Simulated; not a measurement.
A relaxed cell of HfCl6 is given with its symmetry left out. The cell was found from a structure generator's guess, not taken from experiment.

All numbers below come from DFT PBE, scalar-relativistic, plane waves, PAW. Cutoff 420 eV, Γ-centred mesh, Gaussian smearing, no spin polarisation.

```
CELL_PARAMETERS angstrom
3.67346 2.12087 5.40442
-3.67346 2.12087 5.40442
0.00000 -4.24174 5.40442
ATOMIC_POSITIONS crystal
Hf 0.00000 0.00000 0.00000
Cl 0.84986 0.39280 0.00506
Cl 0.15014 0.60720 0.99494
Cl 0.39280 0.00506 0.84986
Cl 0.00506 0.84986 0.39280
Cl 0.60720 0.99494 0.15014
Cl 0.99494 0.15014 0.60720
```

The zero of energy is the elements' standard structures at the same level (Cl₂ as a molecule); no fitted shifts are applied.

**Question.** What space group does it have?

**Answer.** R-3 (No. 148). Conventional cell: a = 7.347 Å, c = 16.213 Å. Hf is surrounded by 6 Cl at 2.45 Å; around Cl lies 1 Hf at 2.45 Å.

**Question.** How far does it lie from the elements in energy?

**Answer.** −1.09 eV/atom.

**Question.** Is it a metal?

**Answer.** Yes, bands cross the Fermi level on the 6×6×6 mesh.

**Question.** From what recipe could a structure generator have reached it?

**Answer.** One such recipe: species swapped into a database cell of WCl6 (R-3, No. 148). Other recipes can lead to the same cell.

The last run used a 6×6×6 mesh for its 7-atom cell and Gaussian smearing of 0.10 eV. No dispersion correction is applied, so the spacing and binding between layers, chains or molecules are poorly described. Spin–orbit coupling, which can matter for Hf, is left out. The cell is a metal run without spin; a magnetic state may lie lower. Symmetry constrained the relaxation, so the result can be a saddle point. Another cell of the same search, in P1, lies 256 meV/atom lower, so this cell isn't the stable form at this level.

Time and hardware: 3 of the runs behind this (PBE cell relaxation; inputs of 7 to 14 atoms) took 13 to 41 s of wall time each, on 1 to 4 threads of AMD EPYC 9R45 (Zen 5). Launch command of the longest: `dft run input.yaml --threads 1 --pin off --max-ram 2560MiB --backend cpu --events-out ev --progress --plain --runs-dir out`. The hosts were shared, so the times are rough. The program was a development build.
